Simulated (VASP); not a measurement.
# BAs: convergence, bands with their orbital characters

BAs, F-43m (no. 216), 2 atoms in the cell. PBEsol, projected bands; PAW potentials As, B (PBE set). VASP 6.6.1.

Wanted: smallest gap over path and mesh within 0.01 eV; orbital make-up of the valence top within 0.02; orbital make-up of the conduction bottom within 0.02.

POSCAR:
```
BAs
1.0
    0.0000000000      2.3885000000      2.3885000000
    2.3885000000      0.0000000000      2.3885000000
    2.3885000000      2.3885000000      0.0000000000
As B
1 1
Direct
    0.7500000000      0.7500000000      0.7500000000
    0.0000000000      0.0000000000      0.0000000000
```

The series start from Cutoff ENCUT (eV): 500; k mesh: 7 × 7 × 7; PREC: Accurate; Solver at the extra k points: default. Each series keeps the choices made before it, and each single choice may use up half of a tolerance.

## Cutoff ENCUT (eV)

| Cutoff ENCUT (eV) | Smallest gap over path and mesh (eV) | Orbital make-up of the valence top, largest deviation | Orbital make-up of the conduction bottom, largest deviation | Time (s) |
|---|---|---|---|---|
| 250 | 1.073 | 0.005 | 0.002 | 7.9 |
| 300 | 1.078 | 0.003 | 0.000 | 8.8 |
| 350 | 1.078 | 0.001 | 0.000 | 13 |
| 400 | 1.078 | 0.001 | 0.000 | 13 |
| 500 | 1.078 | 0.001 | 0.000 | 20 |
| 600 | 1.079 | 0.001 | 0.000 | 20 |
| 750 (reference) | 1.079 | 0.000 | 0.000 | 24 |

Chosen: 300, the loosest value from which every tighter one stays within half of the tolerance.

## k mesh

| k mesh | Smallest gap over path and mesh (eV) | Orbital make-up of the valence top, largest deviation | Orbital make-up of the conduction bottom, largest deviation | Time (s) |
|---|---|---|---|---|
| 3 × 3 × 3 | 1.027 | 0.006 | 0.004 | 7.7 |
| 4 × 4 × 4 | 1.059 | 0.002 | 0.002 | 8.0 |
| 6 × 6 × 6 | 1.076 | 0.001 | 0.002 | 8.7 |
| 7 × 7 × 7 | 1.078 | 0.000 | 0.000 | 8.8 |
| 9 × 9 × 9 | 1.079 | 0.001 | 0.000 | 10 |
| 11 × 11 × 11 | 1.079 | 0.000 | 0.000 | 12 |
| 14 × 14 × 14 (reference) | 1.079 | 0.000 | 0.000 | 17 |

Chosen: 6 × 6 × 6.

## PREC

| PREC | Smallest gap over path and mesh (eV) | Orbital make-up of the valence top, largest deviation | Orbital make-up of the conduction bottom, largest deviation | Time (s) |
|---|---|---|---|---|
| Accurate | 1.076 | 0.000 | 0.000 | 8.7 |
| Normal | 1.076 | 0.001 | 0.000 | 5.3 |
| Single | 1.076 | 0.001 | 0.000 | 8.5 |

Chosen: Accurate; Normal would be accurate enough too and is faster here.

## Solver at the extra k points

| Solver at the extra k points | Smallest gap over path and mesh (eV) | Orbital make-up of the valence top, largest deviation | Orbital make-up of the conduction bottom, largest deviation | Time (s) |
|---|---|---|---|---|
| default | 1.076 | 0.000 | 0.000 | 8.7 |
| KPOINTS_OPT_MODE 2 | 1.076 | 0.000 | 0.000 | 20 |
| KPOINTS_OPT_NKBATCH 48 | 1.076 | 0.000 | 0.000 | 8.7 |
| KPOINTS_OPT_NKBATCH 4 | 1.076 | 0.000 | 0.000 | 8.8 |

Chosen: default; no other choice that stays within half of the tolerance saves 30 % of the time.

## All choices together

| Input | Smallest gap over path and mesh (eV) | Orbital make-up of the valence top, largest deviation | Orbital make-up of the conduction bottom, largest deviation | Time (s) |
|---|---|---|---|---|
| program defaults, k points 0.5 per Å apart (naive) | 1.062 | 0.001 | 0.002 | 4.3 |
| chosen settings | 1.076 | 0.002 | 0.002 | 8.7 |
| reference settings throughout | 1.080 | 0.000 | 0.000 | 50 |

The tolerance is met.

## The input

INCAR:
```
ALGO = Normal
EDIFF = 1E-6
ENCUT = 300
GGA = PS
ISMEAR = 0
KPAR = 2
LASPH = True
LCHARG = False
LORBIT = 11
LREAL = False
LWAVE = False
NBANDS = 11
NELM = 120
PREC = Accurate
SIGMA = 0.02
```

KPOINTS:
```
Automatic mesh
0
Gamma
  6 6 6
  0 0 0
```

KPOINTS_OPT:
```
path GXWKGLUWLK,UX
10
line-mode
reciprocal
 0.0000000000  0.0000000000  0.0000000000  G
 0.5000000000  0.0000000000  0.5000000000  X

 0.5000000000  0.0000000000  0.5000000000  X
 0.5000000000  0.2500000000  0.7500000000  W

 0.5000000000  0.2500000000  0.7500000000  W
 0.3750000000  0.3750000000  0.7500000000  K

 0.3750000000  0.3750000000  0.7500000000  K
 0.0000000000  0.0000000000  0.0000000000  G

 0.0000000000  0.0000000000  0.0000000000  G
 0.5000000000  0.5000000000  0.5000000000  L

 0.5000000000  0.5000000000  0.5000000000  L
 0.6250000000  0.2500000000  0.6250000000  U

 0.6250000000  0.2500000000  0.6250000000  U
 0.5000000000  0.2500000000  0.7500000000  W

 0.5000000000  0.2500000000  0.7500000000  W
 0.5000000000  0.5000000000  0.5000000000  L

 0.5000000000  0.5000000000  0.5000000000  L
 0.3750000000  0.3750000000  0.7500000000  K

 0.6250000000  0.2500000000  0.6250000000  U
 0.5000000000  0.0000000000  0.5000000000  X
```

Commands:
```
cat potpaw_PBE.64/As/POTCAR potpaw_PBE.64/B/POTCAR > POTCAR
mpirun -np 2 vasp_std > vasp.out
```

The chosen input took VASP 6.6.1 8.7 s on 2 cores (AMD EPYC 7571), a shared host.
